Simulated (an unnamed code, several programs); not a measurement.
Mg2ZnTe3, ordered on the rocksalt lattice (I4/mmm) with 6 atoms a cell, relaxed with r2SCAN in the unnamed code (plane waves, PAW): space group I4/mmm (No. 139), tetragonal; conventional cell a = 4.156 Å, c = 17.687 Å, 25.46 Å³ an atom. Mg has 6 Te at 2.94–3.01 Å; Te has 1 Zn at 2.90 Å and 5 Mg at 2.94–3.01 Å; Te has 2 Mg at 2.94 Å and 4 Zn at 2.94 Å; Zn has 6 Te at 2.90–2.94 Å. The cell was then scaled with its shape and fractional coordinates held, which makes it stiffer than a relaxed compression. Computed, not measured; no magnetism was allowed, and whether the structure is a known phase isn't checked.

```tsv
V (Å³/atom)	E (meV/atom)
23.934	16.83
24.698	3.98
25.462	0.00
26.989	13.60
```

Q: Pass a cubic E = c₀ + c₁u + c₂u² + c₃u³, with u = V − 25.271 Å³, through these points.

A: c₀ = 0.23, c₁ = -2.496, c₂ = 6.790, c₃ = -0.4703 (meV and Å³).

Q: Where is the minimum, and what bulk modulus follows?

A: dE/du = 0 at u = +0.187, so V₀ = 25.46 Å³. B = V₀ d²E/dV² = 25.46 × (2c₂ + 6c₃u) = 25.46 × 13.051 = 332 meV/Å³, and 1 meV/Å³ is 0.16022 GPa: 53 GPa. A third-order Birch-Murnaghan fit to all five points gives 25.46 Å³ and 53 GPa.

Q: Predict the energy and the pressure at the withheld volume, 26.226 Å³.

A: With u = +0.955: E ≈ 3.63 meV and P = −dE/dV ≈ -1.47 GPa. The run gives 3.58 meV and, from its stress, -1.46 GPa.

Time and hardware: 5 of the runs behind this (r2SCAN single point; inputs of 6 atoms) needed 23 to 27 s of wall time each (median 26 s), on 2 threads of Arm Neoverse V1. Launch command: `dft run input.yaml --threads 2 --pin off --max-ram 3686MiB --backend cpu --events-out ev --progress --plain --runs-dir out`. The hosts were shared, and the unnamed code was a development build.
